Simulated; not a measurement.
The calculation used DFT PBE, scalar-relativistic, plane waves, PAW. Cutoff 420 eV, Γ-centred meshes of about 0.25 Å⁻¹ or finer for metals and 0.3 Å⁻¹ for insulators (2π included), Gaussian smearing. No spin polarisation.

Temperature and zero-point effects are left out.

Compare these two cells of Sn2Ge, each relaxed at this level.

A.

```xyz
6
Lattice="4.5111 0.0000 0.0000 -2.2555 3.9067 0.0000 0.0000 0.0000 11.0908" Properties=species:S:1:pos:R:3 pbc="T T T"
Sn    0.0000    0.0000    9.6619
Sn    0.0000    2.6045    8.5767
Sn    0.0000    0.0000    1.4289
Sn    2.2555    1.3022    2.5140
Ge    0.0000    2.6045    5.8781
Ge    2.2555    1.3022    5.2127
```

B.

```xyz
6
Lattice="-2.8230 2.8230 4.7604 2.8230 -2.8230 4.7604 2.8230 2.8230 -4.7604" Properties=species:S:1:pos:R:3 pbc="T T T"
Sn    2.8230    0.0000    4.1542
Sn    2.8230    0.0000    0.6061
Sn    0.0000    0.0000    6.5344
Sn    0.0000    0.0000    2.9863
Ge    0.0000    0.0000    0.0000
Ge    0.0000    2.8230    2.3802
```

Task: Which is lower in energy, and by how much?

Result: A is lower, by 25 meV/atom. A has Sn and Ge ordered on diamond sites, space group P-3m1 (No. 164), 32.6 Å³/atom and no gap on its mesh; B has space group I4_1/amd (No. 141), 25.3 Å³/atom and no gap. Counting Ge atoms around Sn (those within 1.25 times the shortest such distance or 1.15 times the sum of covalent radii; a plus sign parts nearer from farther groups; the shortest distance is added where it is long for a bond; a slash parts the counts of unlike sites), A has Sn 1/3+3 from 4.6 Å and B has Sn 3. The lower one is the more open, so pressure narrows the difference. Even the lower one lies +0.09 eV/atom against the reference forms of the elements (uncorrected), so neither is stable at this level. Both come from trial cells of a structure search, whose lowest cell (P-3m1, 32.3 Å³/atom) lies 51 meV/atom below the lower of the two.

For metals, differences of a few meV/atom aren't resolved. The zero gap of P-3m1 may come from the functional, which often closes small gaps. Cells relaxed within their symmetry can be saddle points. Some structure types and database cells were kept out of the candidates from the start, so a known form may be missing.

Run times: 3 of the runs behind this (PBE cell relaxation; inputs of 6 atoms) took 2.4 to 3.6 min of wall time each, on one thread of Intel Xeon at 2.7 GHz. Launch command: `dft run input.yaml --threads 1 --pin off --max-ram 2560MiB --backend cpu --events-out ev --progress --plain --runs-dir out`. The hosts were shared, so the times are rough. The program was a development build.
